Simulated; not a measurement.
## Structure search for Ti₃GePt

All numbers below come from an electronic-structure code, DFT PBE, scalar-relativistic, plane waves, PAW. Settings: cutoff 420 eV, Γ-centred meshes spaced at most about 0.3 Å⁻¹, and about 0.25 Å⁻¹ or finer for metals (2π included), Gaussian smearing. No spin polarisation.

The zero of energy is the elements' standard structures at the same level; no fitted shifts are applied.

These are static total energies at zero pressure. Only the structures computed here compete, so a lower one can exist. Spin–orbit coupling, which can matter for Pt, is left out.

Invented guesses were relaxed alike, and ends that match in structure were merged. ΔE counts from the first row. Coordination counts Pt or Ti atoms around Ge (for each partner element, those within 1.25 times its shortest distance or 1.15 times the sum of covalent radii, where it is the nearest in units of that sum or under 1.3; the shortest distance is added where it is long for a bond). The ends were matched against large subsets of the Crystallography Open Database and the Materials Project, so a missing match doesn't prove that a structure is unreported.

```
#         reached from             type and space group  atoms  Å³/atom      coordination  ΔE (meV/atom)  gap on mesh (eV)  in databases
1  Tm3PbC type (Pm-3m)  antiperovskite, Pm-3m (No. 221)      5     21.8  Ge 12 from 3.4 Å              0              0.00      no match
2  TmBRh3 type (Pm-3m)  antiperovskite, Pm-3m (No. 221)      5     19.6              Ge 6             61              0.00      no match
3          random cell                 P6/mmm (No. 191)      5     21.8              Ge 8            260              0.00      no match
```

The lowest: Space group Pm-3m (No. 221), cubic, a = 4.780 Å. Ti is surrounded by 2 Pt at 2.39 Å, 4 Ge at 3.38 Å and 8 Ti at 3.38 Å; Ge has 12 Ti at 3.38 Å; Pt has 6 Ti at 2.39 Å. Its energy over the elements is +0.25 eV/atom. A positive value: parting into the elements would lower its energy. An observed structure of this formula, if there is one, may be missing.

```cif
data_structure
_symmetry_space_group_name_H-M 'Pm-3m'
_symmetry_Int_Tables_number 221
_cell_length_a 4.7796
_cell_length_b 4.7796
_cell_length_c 4.7796
_cell_angle_alpha 90.000
_cell_angle_beta 90.000
_cell_angle_gamma 90.000
_cell_volume 109.18
loop_
_atom_site_label
_atom_site_type_symbol
_atom_site_symmetry_multiplicity
_atom_site_Wyckoff_symbol
_atom_site_fract_x
_atom_site_fract_y
_atom_site_fract_z
_atom_site_occupancy
Ti1 Ti 3 c 0.50000 0.00000 0.50000 1
Ge1 Ge 1 a 0.00000 0.00000 0.00000 1
Pt1 Pt 1 b 0.50000 0.50000 0.50000 1
```

The second: Space group Pm-3m (No. 221), cubic, a = 4.611 Å. Around Ti lie 2 Ge at 2.31 Å, 4 Pt at 3.26 Å and 8 Ti at 3.26 Å; around Ge lie 6 Ti at 2.31 Å; Pt is surrounded by 12 Ti at 3.26 Å. Counting Pt or Ti atoms around Ge, the first has Ge 12 from 3.4 Å and the second has Ge 6. Cells relaxed within their symmetry can be saddle points. Some types were kept out of the candidates beforehand, so the set may lack a known form.
